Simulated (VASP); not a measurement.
Set up this calculation in VASP 6.6.1, as the native input.

- Task: single point
- Functional: PBE
- Potentials or basis: VASP PAW PBE potentials, release 64 (Cs_sv, I)
- Cutoff: 520 eV
- k mesh: 9 × 9 × 9
- Occupations: fermi-dirac, width 0.05 eV
- Spin: no spin polarisation
- Dipole correction: no
- Further INCAR settings: ALGO = Normal; EDIFF = 1e-06; NBANDS = 15

The structure of CsI lies in POSCAR:

```
CsI
1.0
    0.0000000000      3.9271011332      3.9271011332
    3.9271011332      0.0000000000      3.9271011332
    3.9271011332      3.9271011332      0.0000000000
Cs I
1 1
Direct
    0.0000000000      0.0000000000      0.0000000000
    0.5000000000      0.5000000000      0.5000000000
```

The cell comes from a database or a generator and needn't be the stable form of this composition.

These files were run (other wordings do the same):

INCAR

```
PREC = Accurate ; ENCUT = 520
EDIFF = 1E-6 ; ISMEAR = -1
SIGMA = 0.05 ; LREAL = F
LASPH = T ; NELM = 100
ALGO = Normal ; ISIF = 2
LWAVE = F ; LCHARG = F
GGA = PE ; NBANDS = 15
```

KPOINTS

```
Automatic mesh
0
Gamma
  9 9 9
```

Potentials or basis: VASP PAW PBE potentials, release 64 (Cs_sv, I).

Command:

```sh
$ cat potpaw_PBE.64/Cs_sv/POTCAR potpaw_PBE.64/I/POTCAR > POTCAR
$ mpirun -np 1 vasp_std > vasp.out
```

It gave:

```json
{"Pressure": "0.0 GPa", "Band gap on the k mesh": "3.86 eV, direct"}
```

Caveat: spin-orbit coupling is left out, which moves the levels of the heavy elements; an odd mesh through Γ misses points on the zone boundary, where band edges often lie.

Wall time 36 s on 1 thread of AMD EPYC 9R45 96-Core Processor (Zen 5), on a shared host, peak memory 0.24 GiB.
